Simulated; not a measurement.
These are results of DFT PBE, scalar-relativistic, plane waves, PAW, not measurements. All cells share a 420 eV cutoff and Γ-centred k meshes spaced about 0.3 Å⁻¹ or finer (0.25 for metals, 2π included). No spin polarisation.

Temperature and zero-point effects are left out.

Compare these two cells of C₂N₃, each relaxed at this level.

1.

Space group P6/mmm (No. 191). a = 7.192 Å, b = 7.192 Å, c = 7.855 Å, α = 90.00°, β = 90.00°, γ = 120.00°
| atom | site | symmetry | x | y | z |
| --- | --- | --- | --- | --- | --- |
| C | 4h | 3m. | 0.3333 | 0.6667 | 0.0875 |
| N | 2e | 6mm | 0.0000 | 0.0000 | 0.5701 |
| N | 4h | 3m. | 0.3333 | 0.6667 | 0.2360 |

2.

Space group Cmmm (No. 65). a = 10.106 Å, b = 16.116 Å, c = 5.875 Å, α = 90.00°, β = 90.00°, γ = 90.00°
```tsv
atom	site	symmetry	x	y	z
C	4i	m2m	0.5000	0.3323	0.0000
C	4i	m2m	0.5000	0.4213	0.0000
N	4i	m2m	0.5000	0.2602	0.0000
N	8p	..m	0.8804	0.0409	0.0000
```

Task: Which would you expect to be lower, and how large is the difference?

Result: Cell 1 is lower, by 132 meV/atom. Cell 1 has space group P6/mmm (No. 191), 35.2 Å³/atom and a gap of 5.24 eV on its mesh; cell 2 has space group Cmmm (No. 65), 47.8 Å³/atom and a gap of 1.52 eV. Counting N atoms around C (those within 1.25 times the shortest such distance or 1.15 times the sum of covalent radii, 1.27 where that leaves under three; a slash parts the counts of unlike sites), cell 1 has C 1 and cell 2 has C 1/2. Cell 1 holds C–C pairs (shortest 1.37 Å) and N–N pairs as short as in free N₂ molecules (shortest 1.10 Å); cell 2 holds C–C pairs (shortest 1.43 Å) and N–N pairs (shortest 1.32 Å). Even the lower one lies +0.59 eV/atom against the reference forms of the elements (uncorrected), so neither is stable at this level. Both come from trial cells of a structure search, whose lowest cell (C2, 35.1 Å³/atom) lies 30 meV/atom below the lower of the two.

Weakly bound directions are ill-defined at this level, which has no dispersion term (P6/mmm, Cmmm), and this can change margins and order among such cells. Kohn–Sham gaps at this level usually fall short of measured ones. With atoms moved at random, cell 1 (by 30 meV/atom) fell into a lower structure. Cell 2 had no clear such test and can be a saddle point. Some types were kept out of the candidates beforehand, so the set may lack a known form.

Wall times, where recorded: PBE cell relaxation (3 runs, 10 atoms), 37 s to 2.8 min each on 1 to 4 threads; PBE phonon run, 6.8 min on 3 threads. They ran on AMD EPYC (Zen 3). Launch command of the longest: `dft run input.yaml --threads 3 --pin off --max-ram 7680MiB --backend cpu --events-out ev --progress --plain --runs-dir out`. Each time covers all that its run computed. The hosts were shared, so the times are rough. The program was a development build.
